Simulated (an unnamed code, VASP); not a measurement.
One calculation of MgSi2N2, two programs

```
CELL_PARAMETERS angstrom
-1.95907 1.95907 4.48905
1.95907 -1.95907 4.48905
1.95907 1.95907 -4.48905
ATOMIC_POSITIONS crystal
Mg 0.00000 0.00000 0.00000
Si 0.37500 0.37500 0.00000
Si 0.62500 0.62500 0.00000
N 0.75000 0.25000 0.50000
N 0.25000 0.75000 0.50000
```

Change from the starting cell: species swapped into the SrSi2Pd2 type (I4/mmm, No. 139).

Alike in both runs: task relaxation of cell and atoms; functional PBE; k mesh 6 × 6 × 6; occupations gaussian, width 0.1 eV; no spin polarisation.

|  | VASP | unnamed code |
| --- | --- | --- |
| version | VASP 6.6.1 | unnamed code |
| potentials or method | VASP PAW PBE potentials, release 64 (Mg, Si, N) | scalar-relativistic, plane waves, PAW |
| plane-wave cutoff (eV) | 600 | 420 |
| valence electrons in the cell | 20 | 28 |

```csv
,VASP,unnamed code,unnamed code less VASP
"gap on the k mesh at the Fermi level, each at its own relaxed structure (eV)",none,none,-
relaxed volume (Å³/atom),11.04,14.96,+3.927
relaxed cell length with the largest relative difference (Å),4.873,6.668,+1.7950
energy change over the relaxation (meV/atom),-575,-664,-89.0
```

A gap of «none» marks a metal or a gap that the smearing closes. One of these differences is far larger than is usual between the two programs; its cause wasn't traced. The two sets of potentials don't hold the same shells in valence.

Caveats: the k mesh is coarse (spacing up to 0.38 Å⁻¹), so the values aren't converged; the volume moved by over 15 % (VASP).

Time and hardware:

- unnamed code: 147 s of wall time on 1 thread of an AMD EPYC (Zen 3), started by `dft run input.yaml --threads 1 --pin off --max-ram 2560MiB --backend cpu --events-out ev --progress --plain --runs-dir out`.

Each time is that of a single run on a shared host, so it is rough. The unnamed code's time covers its whole relaxation, of 27 steps. The unnamed code was a development build.
